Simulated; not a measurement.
input.yaml

```yaml
crystal:
  lattice:
    - [3.5056792165, 0.0, 0.0]
    - [-1.7528396083, 3.036007259, 0.0]
    - [0.0, 0.0, 11.7540415317]
  atoms:
    - { symbol: Bi, position: [0.0, 1.0, 0.0] }
    - { symbol: Bi, position: [0.0, 1.0, 0.5] }
    - { symbol: Bi, position: [0.3333333333, 0.6666666667, 0.25] }
    - { symbol: Bi, position: [0.6666666667, 0.3333333333, 0.75] }
hamiltonian:
  xc: r2scan
  pseudopotentials:
    kind: paw
    paw:
      Bi: "pseudopotentials/Bi.paw"
basis:
  ecutwfc: 500
  fft_grid_basis: typed
kpoints:
  mp_grid: { grid: [12, 12, 3], shift: [0, 0, 0] }
magnetization:
  spin_polarized: false
scf:
  occupations: { method: fermi_dirac, width: 0.1 }
  lower_state_search: "off"
output:
  stress: true
```

Terminal output

```
Engine: dft, x86_64-unknown-linux-gnu
Pseudopotentials: kind: paw
Pseudopotential: Bi, paw, valence charge 15, recommended cutoff 500 eV (meta_gga) 
Functional definition: r2SCAN
  parameter k0 = 0.174
  parameter k1 = 0.065
  parameter a1 = 4.9479
  exchange = r2scan_x(k0 = k0, k1 = k1, a1 = a1)
  correlation = r2scan_c
Crystal: 4 atoms, lattice volume = 125.101 Å³
Basis set: ecut = 500 eV, 3199 PW (Γ), exchange–correlation on 108×108×360 points (64 copies of the dense FFT grid, shifted against one another)
Bands: 35, of which v1, the nominal top of the filled ones, is band 30 counted from 1 (29 counted from 0)
Symmetry: 24 space group operations
Space group: P63/mmc (ITA 194), of the structure as read, at distance tolerance 5.0e-5 Å
k-points: 38 of 432
Non-local potential: Bi, projectors of the file, l = 0: 2, l = 1: 2, l = 2: 2, l = 3: 2
PAW form: soft (Blöchl's): semilocal exchange-correlation on the pseudo side does not see the compensation charge
PAW frozen core: Bi, regenerated for the run's functional (the file was generated under x = pbe(κ = 0.804, μ = 0.2195149727645171), c = pbe(β = 0.06672455060314922))
PAW one-centre angular grid: Bi, 590 points (default); XC on 160 Gauss nodes
Initial density: superposition of atomic densities (neutral atoms: chi_scale 0, normalization atom), corrected by the library's trained network
Initial wavefunctions: pseudopotential atomic-orbital guess
Functional: x = r2scan, c = r2scan; τ floored in thin density (d = 2e-4 eV/Å³)
SCF iter   1: F=-49643.184332 eV  HF=-49643.169852 eV  |F-HF|=1.45e-2  |Δ(HF+E_count)|=         —  Δρ=3.39e-3  dr2=1.03e-2  dr2_τ=8.95e-4  ethr=1.77e-3  ⟨swp⟩=7.2  Hψ=5511  notcnv=0
SCF iter   2: F=-49643.190303 eV  HF=-49643.188330 eV  |F-HF|=1.97e-3  |Δ(HF+E_count)|=   1.85e-2  Δρ=1.85e-3  dr2=3.72e-3  dr2_τ=1.62e-4  ethr=1.72e-5  ⟨swp⟩=2.9  Hψ=3290  notcnv=0
SCF iter   3: F=-49643.191439 eV  HF=-49643.191043 eV  |F-HF|=3.96e-4  |Δ(HF+E_count)|=   2.71e-3  Δρ=5.25e-4  dr2=5.00e-4  dr2_τ=5.70e-6  ethr=6.20e-6  ⟨swp⟩=3.0  Hψ=2920  notcnv=0
SCF iter   4: F=-49643.191543 eV  HF=-49643.191511 eV  |F-HF|=3.10e-5  |Δ(HF+E_count)|=   4.69e-4  Δρ=1.68e-4  dr2=3.88e-5  dr2_τ=8.12e-7  ethr=8.33e-7  ⟨swp⟩=2.0  Hψ=1851  notcnv=0
SCF iter   5: F=-49643.191544 eV  HF=-49643.191543 eV  |F-HF|=1.09e-6  |Δ(HF+E_count)|=   3.12e-5  Δρ=2.21e-5  dr2=6.06e-7  dr2_τ=4.51e-8  ethr=6.46e-8  ⟨swp⟩=2.0  Hψ=1705  notcnv=0
SCF iter   6: F=-49643.191544 eV  HF=-49643.191544 eV  |F-HF|=9.54e-8  |Δ(HF+E_count)|=   1.19e-6  Δρ=9.45e-6  dr2=1.17e-7  dr2_τ=2.03e-9  ethr=1.67e-10  ⟨swp⟩=5.1  Hψ=5302  notcnv=0
SCF iter   7: F=-49643.191544 eV  HF=-49643.191544 eV  |F-HF|=1.75e-8  |Δ(HF+E_count)|=   1.24e-7  Δρ=3.06e-6  dr2=1.56e-8  dr2_τ=1.93e-10  ethr=1.67e-10  ⟨swp⟩=4.5  Hψ=4182  notcnv=0
SCF 1 converged in 7 iterations: F = -49643.191544 eV  dr2 = 1.56e-8
SCF converged after 7 iterations
Free energy (F): -49643.191544 eV
Harris-Foulkes:  -49643.191544 eV  (|F-HF|=1.75e-8)
Internal energy: -49643.111096 eV  (E = F + TS)
E sigma→0 (E₀):  -49643.151320 eV
Entropy (-TS):   -0.080448 eV (-20.112 meV/atom)
Fermi energy:    11.683557 eV
--- Per-component energies (eV) ---
  E_band       = -374.622163
  E_kinetic    = 1203.187200
  E_local      = -5618.458303  (includes V_loc(G=0)·N_el)
  E_nonlocal   = 2245.187822
  E_hartree    = 1780.011749
  E_xc         = -562.643336
  E_vxc        = -625.519566  (∫ρ·V_xc dr)
  E_paw        = -42754.338069  (= ΣΔE_a)
  E_vpaw       = -1182.737460  (= ΣTr[D̂ρ^β])
  E_aug_tail   = -0.001088  (compensation charges beyond the density's cutoff)
  E_vtau       = 43.693941  (kinetic-family band-sum trace: ∫τ·v_τ [+ j·A + Jᵃ·Aᵃ] dr)
  E_ewald      = -5939.559259
  E_core_change = 3.502189  (= ΣΔE_core)
  E_smearing   = -0.080448  (= −TS)
  E_closure    = -0.000000  (closes the sum)
  Σ components = -49643.191544   (vs F -49643.191544, Δ=0.00e0)
--- Stress (GPa, compression-positive) ---
       -0.220434       0.000000      -0.000000
        0.000000      -0.220434      -0.000000
       -0.000000      -0.000000       0.029609
  P = ⅓ Tr σ = -0.1371 GPa (-1.371 kbar)
```

Command:

```sh
dft run input.yaml --threads 1 --pin off --max-ram 3584MiB --backend cpu --events-out ev --progress --plain --runs-dir out
```

On 1 thread of Intel(R) Xeon(R) Platinum 8259CL CPU @ 2.50GHz (Skylake/Cascade Lake) (shared host) this took about 35 s of wall time and 34 s of CPU time.
